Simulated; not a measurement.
# Piezoelectric tensor of Al₂SbP

These are results of an electronic-structure code, DFT PBEsol, scalar-relativistic, plane waves, PAW, not measurements. Cutoff 420 eV, 12×12×6 k-points (Γ-centred), fixed occupations. No spin polarisation.

The cell, relaxed at this level:
```
CELL_PARAMETERS angstrom
4.09036 0.00000 0.00000
-2.04518 3.54236 0.00000
0.00000 0.00000 6.76460
ATOMIC_POSITIONS crystal
Al 0.33333 0.66667 0.02580
Al 0.66667 0.33333 0.47687
Sb 0.66667 0.33333 0.86982
P 0.33333 0.66667 0.37751
```

The cell was built by swapping an element in a database structure (itself possibly hypothetical) and relaxing; it need not be the stable form of this composition.

Problem. Give the clamped-ion proper piezoelectric stress tensor e_iJ (C/m², Voigt columns xx yy zz yz xz xy).

Solution.
```
x    0.00  0.00  0.00  0.00  0.37 -0.11
y   -0.11  0.11  0.00  0.37  0.00  0.00
z    0.38  0.38 -0.70  0.00  0.00  0.00
```
Signs follow the orientation of the cell as given.

Cost: 1 run of about 7 core-minutes, on Arm Neoverse V2 (shared hosts).